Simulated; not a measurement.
Consider a crystal of NdS2 in space group P4/mmm (No. 123), with Nd on 1d; S on 2f.

Method: DFT PBE, scalar-relativistic, plane waves, PAW, and for the lanthanide a 4f-in-core norm-conserving potential. Cutoff 660 eV, Γ-centred mesh, Gaussian smearing, no spin polarisation.

The zero of energy is the elements' standard structures at the same level; no fitted shifts are applied.

Task: Give the relaxed lattice parameters and positions.

Result:

Space group P4/mmm (No. 123). a = 4.478 Å, b = 4.478 Å, c = 3.762 Å, α = 90.00°, β = 90.00°, γ = 90.00°
| atom | site | symmetry | x | y | z |
| --- | --- | --- | --- | --- | --- |
| Nd | 1d | 4/mmm | 0.5000 | 0.5000 | 0.5000 |
| S | 2f | mmm. | 0.5000 | 0.0000 | 0.0000 |

Nd has 8 S at 2.92 Å; around S lie 4 Nd at 2.92 Å, 4 S at 3.17 Å and 2 S at 3.76 Å. Another local minimum with the same sites may exist.

Task: Where does its energy lie, and is it a metal?

Result: The formation energy is −1.37 eV/atom. The gap on the 10×10×12 mesh of the 3-atom cell is 0 eV (a metal).

The last run used Gaussian smearing of 0.10 eV. An odd number of valence electrons (the lanthanide is held trivalent, its 4f shell in the core) allows no gap without spin; another valence of the lanthanide, a larger cell or a magnetic state could open one. The cell is a metal run without spin; a magnetic state may lie lower. The reference form of S is held partly by dispersion forces, which this level lacks. Symmetry constrained the relaxation, so the result can be a saddle point. Another cell of NdS2 relaxed alike, in Fm-3m, lies 40 meV/atom lower, so this cell isn't the stable form at this level.

The lanthanide is trivalent by construction, without f bands, f moments or other valences. The reference runs of the other elements, and any phases without the lanthanide, used 420 eV, which shifts energies against them by under 10 meV/atom. The lanthanide's reference is the lowest of its hcp, dhcp and fcc cells.

Wall time of the runs with 3 atoms in the input, where recorded: PBE single point, 7.1 s; PBE cell relaxation (3 runs), 86 s to 4.3 min each. They ran on one thread of Intel Xeon at 2.5 GHz (Skylake/Cascade Lake). Launch command: `dft run input.yaml --threads 1 --pin off --max-ram 2560MiB --backend cpu --events-out ev --progress --plain --runs-dir out`. This isn't a like-for-like benchmark. The hosts were shared with other jobs. The program was a development build.
